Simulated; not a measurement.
Single point with PBE, no spin polarisation. Cutoff 420 eV, PAW datasets, 9×9×7 Γ-centred k mesh, fermi-dirac filling (width 0.1 eV).

Computed maps in the lattice plane spanned by b (left to right, 4.29 Å, 13 points from zero) and c (bottom to top, 5.15 Å, 16 points from zero), 90° apart, at height 0.667 along a. The fields are smooth PAW ones with compensation charges, not the true ones near nuclei.

Valence density. Digits on a logarithmic scale: 0 up to 0.03 e/Å³, each further digit a factor of 1.6, 9 from 1.3 e/Å³ up:
```
4555434577643
3444334689753
3333334688753
3222334567643
3333334555544
4333444433444
4444445322345
4444455422355
4444455433455
4444444444444
3333334444443
3333333333333
3333322222222
3444322222222
4555432233323
4565433455433
```

ELF. Ten even steps from '0' (0.02) to '9' (1.00):
```
1454202999940
0232104999971
0000005999971
1000014899852
2212233577543
5433454100035
6434566034047
6433577103067
5333567500377
5333467654676
3222345666665
1111123444432
0000001122110
0222100011100
1454200134200
2565300599710
```

**Question.** The cell is BaAlZnH. Which atoms lie within 0.2 Å of this plane, and where (fractions of b and c)?

**Answer.** Al at (0.67, 0.54), H at (0.67, 0.87). The whole cell:
```yaml
crystal:
  lattice:
    - [2.14477, 3.71484, 0.00000]
    - [-2.14477, 3.71484, 0.00000]
    - [0.00000, 0.00000, 5.14966]
  atoms:
    - { symbol: Ba, position: [0.00000, 0.00000, 0.00000] }
    - { symbol: Al, position: [0.66667, 0.66667, 0.53950] }
    - { symbol: Zn, position: [0.33333, 0.33333, 0.45510] }
    - { symbol: H, position: [0.66667, 0.66667, 0.87030] }
```

Origin: a known structure type with other elements, at an estimated volume, so it need not be a known compound.

Run time: the run behind this (4 atoms in its input) needed 48 s of wall time on one thread (processor not recorded). The program was a development build.
